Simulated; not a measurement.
YN built on the h-MgO prototype, relaxed with r2SCAN, was run in a PAW code under altered settings. All numbers are computed, without spin polarisation but where a row says otherwise.

```
CELL_PARAMETERS angstrom
4.01887 0.00000 0.00000
-2.00944 3.48044 0.00000
0.00000 0.00000 4.90427
ATOMIC_POSITIONS crystal
Y 0.33333 0.66667 0.25000
Y 0.66667 0.33333 0.75000
N 0.66667 0.33333 0.25000
N 0.33333 0.66667 0.75000
```

The base run's other keys:
```yaml
kpoints:
  mp_grid: { grid: [6, 6, 4] }
hamiltonian:
  xc: pbesol
scf:
  occupations: { method: fixed }
  n_extra_bands: 5
```

It takes 6 iterations with 1373 plane waves at 420 eV and 21 k points, and leaves a mean stress of -3.00 GPa. The gap over this mesh is 0.643 eV. It ran on 4 threads of Intel(R) Xeon(R) Processor @ 2.50GHz (Skylake/Cascade Lake) (shared host).

Outcomes, with energy and stress as changes against the base:
```tsv
setting	outcome	ΔF (meV/atom)	Δ mean stress (GPa)	gap on the mesh (eV)	iterations	wall time
scf.eigensolver.kind: dense	cut off	–	–	–	4	64 s
kpoints.mp_grid.grid: [2, 2, 2]	converged	+137	+2.39	1.734	6	2.8 s
scf.occupations: fermi_dirac 0.05	converged	0.0	0.00	0.643	6	3.4 s
basis.xc_grid: 1	converged	0.0	0.00	0.643	6	3.1 s
kpoints.mp_grid.grid: [8, 8, 1]	converged	+943	+10.90	0.505	7	2.8 s
scf.convergence.dr2_threshold: 0.0001	converged, warned	0.0	0.0	0.643	6	3.7 s
basis.ecutwfc: 750	converged	-2.6	0.00	0.642	6	4.4 s
kpoints.mp_grid.grid: [3, 3, 3]	converged	-1.7	-0.15	0.649	6	2.2 s
basis.ecutrho_ratio: 12	converged	0.0	0.00	0.643	6	4.4 s
basis.ecutwfc: 900	converged	-2.6	0.00	0.642	6	6.8 s
basis.ecutwfc: 350	converged, warned	+28	+0.01	0.638	6	3.1 s
scf.occupations: methfessel_paxton 0.001	converged	0.0	0.00	0.643	6	3.7 s
basis.ecutrho_ratio: 8	converged	0.0	0.00	0.643	6	4 s
kpoints.mp_grid.grid: [2, 4, 6]	converged, warned	+31	+0.65	1.002	6	2.9 s
```
A dash marks a value that wasn't obtained or can't be compared. «Cut off» means the job's short time limit, which needn't be the setting's fault. Stress is positive in compression. Its mean hides that meshes of lower symmetry stress the axes unequally. The base took 4.2 s.

- scf.eigensolver.kind: dense. The run had no result when its short time limit came, after 4 iterations (the base needs 6). Error: SIGTERM received: cancelled by the caller after 4 completed SCF iterations
- kpoints.mp_grid.grid: [2, 2, 2]. The free energy moves by +137 meV an atom, the mean stress by +2.39 GPa and the gap on the mesh by +1.091 eV (to 1.734). The gap changes mostly because other points are sampled; a mesh that misses a band edge overestimates it. The mesh is too coarse.
- kpoints.mp_grid.grid: [8, 8, 1]. The free energy moves by +943 meV an atom, the mean stress by +10.90 GPa (single components by up to 42.1) and the gap on the mesh by -0.138 eV (to 0.505). The mesh is too coarse.
- scf.convergence.dr2_threshold: 0.0001. It converges in 6 iterations, as the base does. Even so loose a threshold leaves the results unchanged here, which can't be counted on. Warned: force scf threshold loose, stress scf threshold loose.
- basis.ecutwfc: 350. 1011 plane waves in place of 1373. The free energy moves by +28 meV an atom, the mean stress by +0.01 GPa and the gap on the mesh by -0.005 eV (to 0.638). The basis is too small: these are errors of the cutoff. Warned: cutoff below recommended.
- kpoints.mp_grid.grid: [2, 4, 6]. The free energy moves by +31 meV an atom, the mean stress by +0.65 GPa (single components by up to 1.6) and the gap on the mesh by +0.359 eV (to 1.002). The mesh breaks the crystal's symmetry, so the stress, and any force that symmetry no longer fixes, lose it too. The gap changes mostly because other points are sampled; a mesh that misses a band edge overestimates it. The mesh is too coarse. Warned: symmetry narrowed by mesh.

Within 1 meV an atom, 0.1 GPa and 0.005 eV of the base stay: scf.occupations: fermi_dirac 0.05; basis.xc_grid: 1; scf.convergence.dr2_threshold: 0.0001; basis.ecutrho_ratio: 12; scf.occupations: methfessel_paxton 0.001; basis.ecutrho_ratio: 8.
